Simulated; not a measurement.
CdHgS2 as one 4-atom ordering (R3m) on the zincblende lattice, relaxed with r2SCAN, was run under altered settings. All numbers are computed, without spin polarisation but where a row says otherwise.

```
Cd Hg S
1.0
     2.08930    1.20626    6.80258
    -2.08930    1.20626    6.80258
     0.00000   -2.41252    6.80258
Cd Hg S
1 1 2
Direct
  0.00065 0.00065 0.00065
  0.49969 0.49969 0.49969
  0.37392 0.37392 0.37392
  0.87574 0.87574 0.87574
```

The base run's other keys:
```yaml
kpoints:
  mp_grid: { grid: [4, 4, 4] }
hamiltonian:
  xc: hse06
scf:
  occupations: { method: fixed }
  n_extra_bands: 5
```

It takes 18 iterations with 1973 plane waves at 420 eV and 13 k points, and leaves a mean stress of +0.09 GPa. The gap over this mesh is 1.100 eV. It ran on 4 threads of Intel(R) Xeon(R) 6975P-C (Granite Rapids), on a shared host.

Outcomes, with energy and stress as changes against the base:
```tsv
setting	outcome	ΔF (meV/atom)	Δ mean stress (GPa)	gap on the mesh (eV)	iterations	wall time
PBE hybrid, exx coeff 0.5, unscreened	converged	–	-1.5	3.504	24	24 s
PBE hybrid, exx coeff 1.0, omega 0.3 1/Å	converged	–	-2.7	3.637	26	29 s
PBE hybrid, exx coeff -0.2, omega 0.1 1/Å	refused	–	–	–	–	0.03 s
scf.occupations: gaussian 0.001	converged	0.0	0.0	1.100	18	20 s
```
A dash marks a value that wasn't obtained or can't be compared. Stress is positive in compression. The base took 23 s.

- PBE hybrid, exx coeff 0.5, unscreened. That is 50 % exact exchange, at all ranges, against HSE06's 25 % screened at 0.208 1/Å. The mean stress moves by -1.5 GPa and the gap on the mesh by +2.404 eV (to 3.504). Totals of different functionals aren't comparable.
- PBE hybrid, exx coeff 1.0, omega 0.3 1/Å. That is 100 % exact exchange, screened with ω = 0.3 1/Å, against HSE06's 25 % screened at 0.208 1/Å. The mean stress moves by -2.7 GPa and the gap on the mesh by +2.537 eV (to 3.637). Totals of different functionals aren't comparable.
- PBE hybrid, exx coeff -0.2, omega 0.1 1/Å. It is rejected at once. Error: invalid value for `hamiltonian.xc.exx.coeff`: must be finite and in (0, 1]; got -0.2

Within 1 meV an atom, 0.1 GPa and 0.005 eV of the base stay: scf.occupations: gaussian 0.001.

Spin-orbit coupling is left out; in compounds of Pb, Bi, Tl or Hg it can lower a gap by up to about 1 eV, split its edges or invert the bands.

The stress of a hybrid is loosely converged in these runs.
